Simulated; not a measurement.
## A trial form of SiF7

Method: DFT PBE, scalar-relativistic, plane waves, PAW. Cutoff 420 eV, Gaussian smearing, Γ-centred meshes. Cell and atoms relax first on a coarse mesh, the cell is then made exact in the group found at 0.06 to 0.08 Å, and last on a converged mesh; the steps can't lower the symmetry of their start. No spin polarisation.

The guess for SiF7 was proposed by analogy with related compounds (P23, No. 195). Its size is a guess.

```
CELL_PARAMETERS angstrom
5.80000 0.00000 0.00000
0.00000 5.80000 0.00000
0.00000 0.00000 5.80000
ATOMIC_POSITIONS crystal
Si 0.50000 0.50000 0.50000
Si 0.00000 0.00000 0.00000
F 0.34500 0.34500 0.65500
F 0.34500 0.65500 0.34500
F 0.65500 0.65500 0.65500
F 0.65500 0.34500 0.34500
F 0.50000 0.12300 0.00000
F 0.50000 0.87700 0.00000
F 0.00000 0.50000 0.87700
F 0.00000 0.50000 0.12300
F 0.87700 0.00000 0.50000
F 0.12300 0.00000 0.50000
F 0.84500 0.84500 0.15500
F 0.15500 0.84500 0.84500
F 0.84500 0.15500 0.84500
F 0.15500 0.15500 0.15500
```

The zero of energy is the elements' standard structures at the same level (F₂ as a molecule); no fitted shifts are applied.

Question: Which structure results?

Answer: The symmetry stays P23 (No. 195). The volume per atom grows by 146.0 %, from 12.2 to 30.0 Å³. The shortest distance goes from 1.43 Å (F–F) to 1.41 Å (F–F). Conventional cell: a = 7.829 Å. Si on its first site is surrounded by 4 F at 1.58 Å; Si on its second site has 4 F at 1.58 Å; around F on a site of symmetry 3 lies 1 Si at 1.58 Å; F on a site of symmetry 2 is surrounded by 1 F at 1.41 Å; F on a second site of symmetry 3 is surrounded by 1 Si at 1.58 Å.

```cif
data_structure
_symmetry_space_group_name_H-M 'P23'
_symmetry_Int_Tables_number 195
_cell_length_a 7.8293
_cell_length_b 7.8293
_cell_length_c 7.8293
_cell_angle_alpha 90.000
_cell_angle_beta 90.000
_cell_angle_gamma 90.000
_cell_volume 479.92
loop_
_atom_site_label
_atom_site_type_symbol
_atom_site_symmetry_multiplicity
_atom_site_Wyckoff_symbol
_atom_site_fract_x
_atom_site_fract_y
_atom_site_fract_z
_atom_site_occupancy
Si1 Si 1 b 0.50000 0.50000 0.50000 1
Si2 Si 1 a 0.00000 0.00000 0.00000 1
F1 F 4 e 0.38370 0.38370 0.61630 1
F2 F 6 g 0.50000 0.09033 0.00000 1
F3 F 4 e 0.88375 0.88375 0.11625 1
```

Question: Give its energy and gap.

Answer:

- Formation energy: −1.963 eV/atom
- Gap on the 4×4×4 mesh of the 16-atom cell: 3.57 eV

A negative formation energy is needed for stability but isn't enough: competing phases decide.

The last run used Gaussian smearing of 0.02 eV. Weakly bound directions are ill-defined at this level, which has no dispersion term. Kohn–Sham gaps at this level usually fall short of measured ones. A later test with randomly moved atoms ended 5 meV/atom lower on a coarse mesh, in P1 at a loose tolerance, which is no clear verdict on its stability.

Run times: 3 of the runs behind this (PBE cell relaxation; inputs of 16 atoms) took 75 s to 13 min of wall time each, on one thread of Arm Neoverse V2. Launch command: `dft run input.yaml --threads 1 --pin off --max-ram 2560MiB --backend cpu --events-out ev --progress --plain --runs-dir out`. The hosts were shared with other jobs. The program was a development build.
